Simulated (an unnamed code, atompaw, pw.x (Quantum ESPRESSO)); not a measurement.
Equation-of-state test of one PAW (atompaw) potential (zinc (Zn))

```
Element                 : Zn
Generator               : atompaw 4.2.0.5
Type                    : PAW
Functional              : LDA (PW92)
Relativity              : scalar-relativistic
Frozen core             : [Ar] 3d10
Valence charge          : 2
Reference configuration : 4s2 4p0
Partial waves           : 4s (bound); 4s channel at 0.9 Ry; 4p (bound, empty); 4p channel at 3.05 Ry; 4d channel at -0.2 Ry
Local potential         : bessel scheme, radius 2.05 bohr
Core correction         : smooth core density matched at 1.95 bohr
Augmentation charge     : sinc compensation charge, radius 2.05 bohr; PAW radius 2.70 bohr; waves and projectors: bloechl
```

Crystal test: fcc Zn in pw.x 7.5, no spin, 15³ k-points, Fermi–Dirac smearing 0.01 Ry, cutoffs 40/400 Ry. The reference is all-electron LAPW (unnamed code) with the same functional, mesh and smearing; V0 and B0 come from Birch–Murnaghan fits to the pressures at five volumes. Errors are pseudo minus all-electron; Δ is the rms difference of the E(V) curves that follow from these fits, minima aligned, over ±6 % about the mean V0. Mesh and smearing are coarse, so the numbers serve the comparison and aren't converged zero-temperature values; the lattice is a test structure that the element need not adopt.

| V (Å³/atom) | P all-electron (GPa) | P pseudo (GPa) |
| --- | --- | --- |
| 12.857 | 5.75 | 15.08 |
| 13.196 | 2.62 | 11.37 |
| 13.534 | -0.06 | 8.13 |
| 13.872 | -2.36 | 5.31 |
| 14.211 | -4.32 | 2.85 |

All-electron: a0 = 3.782 Å (V0 = 13.53 Å³/atom), B0 = 99.4 GPa.

Pseudopotential: mean pressure error (GPa): +8.22. The pressure does not cross zero within the volumes sampled, so no fit is given. The largest radius (2.70 bohr) exceeds half the bond length (2.53 bohr), so the spheres overlap, which is one possible source of error among others. This is a poor potential for the solid. The logarithmic derivative shows an extra or strongly shifted pseudo pole above the reference energy (d near 0.59 Ry).

Question: At the middle volume, how do free energy and pressure move when the wave cutoff is lowered (ecutrho held at 400 Ry)?

Answer:

| cutoff (Ry) | shift of F (meV/atom) | shift of P (GPa) |
| --- | --- | --- |
| 18 | +1.7 | -0.05 |
| 24 | +0.2 | +0.00 |
| 32 | +0.1 | -0.00 |

The run at the middle volume (120 k-points, 7 iterations) took about 5.7 s on one core of a shared host (Intel(R) Xeon(R) 6975P-C, 192 threads, 1512 GiB, load 92).
